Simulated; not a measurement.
**Structures of Hg2S: which is lowest?**

Plane-wave DFT with scalar-relativistic PAW potentials, cutoff 420 eV, Γ-centred meshes chosen by cell and gap, Gaussian smearing with energies taken to zero width. Every cell was relaxed (cell and atoms) in a run of its own, within the symmetry of its start. Functional: PBE.

Relaxed structures (starts from databases or built by putting these elements on another compound's sites):
A. P6_3/mmc, 6 atoms in the computed cell, a = 3.920 Å, c = 10.652 Å; sites (symmetry × multiplicity) Hg 3m. × 4, S -6m2 × 2; start: built
B. Fd-3m, 6 atoms in the computed cell, a = 12.453 Å; sites (symmetry × multiplicity) Hg .-3m × 16, S -43m × 8; start: built
C. I4/mmm, 3 atoms in the computed cell, a = 5.289 Å, c = 7.361 Å; sites (symmetry × multiplicity) Hg 4mm × 4, S 4/mmm × 2; start: built

Q: Rank them by energy. Could pressure change the order?

A:
| structure | group | E − E(lowest) (meV/atom) | V (Å³/atom) | gap on mesh (eV) |
| --- | --- | --- | --- | --- |
| A | P6_3/mmc | 0.0 | 23.63 | 0.00 |
| C | I4/mmm | 125 | 34.32 | 0.09 |
| B | Fd-3m | 274 | 80.47 | 0.00 |

A is lowest, 125 meV/atom under C. The lowest is also the densest of these, so pressure wouldn't bring one of the others in at first order. Other structures may lie lower than all of these, and vibrations aren't counted.

Spin-orbit coupling is left out, which matters for the bands of heavy elements.

Cost: 3 timed runs behind this (PBE cell relaxation; inputs of 3 to 6 atoms) needed 86 s to 9.1 min of wall time each, on one thread of Arm Neoverse V2. Launch command: `dft run input.yaml --threads 1 --pin off --max-ram 2560MiB --backend cpu --events-out ev --progress --plain --runs-dir out`. The hosts were shared, so the times are rough. The program was a development build.
